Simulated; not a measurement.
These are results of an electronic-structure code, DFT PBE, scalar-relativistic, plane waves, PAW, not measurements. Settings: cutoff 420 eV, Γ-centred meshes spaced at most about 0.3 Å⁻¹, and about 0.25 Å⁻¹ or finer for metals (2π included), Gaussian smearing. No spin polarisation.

All energies are static (0 K, no zero-point motion).

Task: Order these relaxed structures of Hf2TaN4 by energy, lowest first, with the energy over the lowest of them.
A.

```
Hf Ta N
1.0
     3.23087   -4.39470    0.00000
     3.23087    4.39470    0.00000
     0.00000    0.00000    3.15086
Hf Ta N
2 1 4
Cartesian
  1.6154 -2.1973 1.5754
  1.6154 2.1973 1.5754
  0.0000 0.0000 0.0000
  3.2309 2.2564 0.0000
  3.2309 -2.2564 0.0000
  1.4008 0.0000 1.5754
  5.0609 0.0000 1.5754
```

B.

```
Hf Ta N
1.0
     5.30140    0.00000    0.00000
     0.00000    3.18867    0.00000
    -1.65544    0.00000    5.19125
Hf Ta N
2 1 4
Cartesian
  1.8230 0.0000 2.5956
  2.6507 1.5943 0.0000
  0.0000 0.0000 0.0000
  2.7459 1.5943 3.9187
  3.5472 0.0000 1.1495
  0.9001 1.5943 1.2726
  0.0987 0.0000 4.0417
```

Result: A (0 meV/atom), B (89 meV/atom). Forms: A Cmmm; B P2/m. Counting N atoms around Hf and Ta (those within 1.25 times the shortest such distance or 1.15 times the sum of covalent radii): A has Hf 6, Ta 6; B has Hf 6, Ta 6. Both come from invented guesses. The lowest form computed isn't among them: it has space group C2/m (No. 12), 12.6 Å³/atom and lies 59 meV/atom below the best shown.

Spin–orbit coupling, which can matter for Hf and Ta, is left out. A magnetic state wasn't ruled out in cells without spin, among them Cmmm, P2/m. Cells relaxed within their symmetry can be saddle points. Some structure types and database cells were kept out of the candidates from the start, so a known form may be missing.
